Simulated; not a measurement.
The calculation used DFT PBE, scalar-relativistic, plane waves, PAW. All cells share a 420 eV cutoff and Γ-centred k meshes spaced at most about 0.3 Å⁻¹ (about 0.25 or finer for metals, 2π included). No spin polarisation.

Temperature and zero-point effects are left out.

Two relaxed structures of B3Sb2P:

1.

```
B Sb P
1.0
     5.24156    0.00000    0.00000
     0.00000    5.24156    0.00000
     0.00000    0.00000    4.69473
B Sb P
3 2 1
Cartesian
  2.6208 2.6208 0.0000
  2.6208 2.6208 3.1345
  2.6208 2.6208 1.5602
  0.0000 2.6208 2.3474
  2.6208 0.0000 2.3474
  0.0000 0.0000 2.3474
```

2.

```
B Sb P
1.0
    -1.47768    1.47768    9.98487
     1.47768   -1.47768    9.98487
     1.47768    1.47768   -9.98487
B Sb P
3 2 1
Direct
  0.75000 0.25000 0.50000
  0.25000 0.75000 0.50000
  0.50000 0.50000 0.00000
  0.63601 0.63601 0.00000
  0.36399 0.36399 0.00000
  0.00000 0.00000 0.00000
```

Problem. Which form is favoured at zero pressure, and by what margin per atom?

Solution. Cell 1 is lower, by 233 meV/atom. Cell 1 has space group P4/mmm (No. 123), 21.5 Å³/atom and no gap on its mesh; cell 2 has space group I4/mmm (No. 139), 14.5 Å³/atom and no gap. Counting B or Sb atoms around P (for each partner element, those within 1.25 times its shortest distance or 1.15 times the sum of covalent radii, where it is the nearest in units of that sum or under 1.3), cell 1 and cell 2 both have P 4. Cell 1 holds B–B chains (shortest 1.56 Å); cell 2 holds Sb–Sb nets (shortest 2.96 Å). The lower one is the more open, so pressure narrows the difference. Even the lower one lies +0.74 eV/atom against the reference forms of the elements (uncorrected), so neither is stable at this level. Both come from invented guesses. The lowest form computed isn't among them: it has space group P-6m2 (No. 187), 16.4 Å³/atom and lies 0.33 eV/atom below the best shown.

These runs have no spin–orbit coupling, which can matter for Sb. Cells relaxed within their symmetry can be saddle points. Some candidate types were left out of the draw beforehand, so a known form may be missing.
